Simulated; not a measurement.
This input for LuPd3 in the AuCu3-type structure was spoiled on purpose:

```yaml
crystal:
  lattice:
    - [4.088041465, 0.0, 0.0]
    - [0.0, 4.088041465, 0.0]
    - [0.0, 0.0, 4.088041465]
  atoms:
    - { symbol: Lu, position: [0.0, 0.0, 0.0] }
    - { symbol: Pd, position: [0.0, 0.5, 0.5] }
    - { symbol: Pd, position: [0.5, 0.5, 0.0] }
    - { symbol: Pd, position: [0.5, 0.0, 0.5] }
basis:
  ecutwfc: 420
  ecutrho_ratio: 4
kpoints:
  mp_grid: { grid: [8, 8, 8] }
hamiltonian:
  xc: pbe
scf:
  occupations: { method: gaussian, width: 0.05 }
  max_iter: 1
output:
  forces: true
  stress: true
```

Launched as:
```sh
dft run input.yaml --threads 2 --pin off --max-ram 2662MiB --backend cpu --events-out ev --progress --plain --runs-dir out
```

Problem. What is wrong with it?

Solution. Too few SCF iterations. Against the sound input: scf.max_iter: 1.

What the program printed:

SCF trace (energy estimate counted from the last row):
| iteration | ΔE (eV) | density residual (eV) |
| --- | --- | --- |
| 1 | 0.000 | 7.00e-3 |

```
Error: did not converge after 1 iterations: dr2 = 7.00e-3 (threshold 1.00e-7), under the density mixer `msr1`, which `scf.mixing.algorithm: auto` chose by the deck's other keys (type `scf.mixing.algorithm: msr1` to keep it); raise `scf.max_iter`, which need not help a stalled SCF, or adjust the mixing (`scf.mixing`) or, under a smearing, its width (`scf.occupations.width`, in either direction: another width is another result); this SCF holds its density and magnetisation to the symmetry operations that it keeps, and cannot end on a state that breaks one of them: if the state sought breaks one, re-run with `crystal.symmetry.detect: false`, without `crystal.symmetry.time_reversal: true`, on a non-collinear deck whose state breaks time reversal, with `crystal.symmetry.time_reversal: false` beside it (there exact exchange or a DFT+U term alone can polarise the run; a magnetic state wants starting …
```

The run ended without convergence. Run time: 1.2 s on 2 threads of Arm Neoverse V2 (shared host), peak memory 0.36 GiB. The run before the change (PBE, 420 eV, 8×8×8 mesh) gave:

```tsv
run	P (GPa)	gap on the mesh (eV)	cell moment (μB)	largest force component (eV/Å)
sound	0.0	metal	–	0.000
```

The start was a prototype's sites filled with these elements; the Crystallography Open Database holds the compound in this structure.
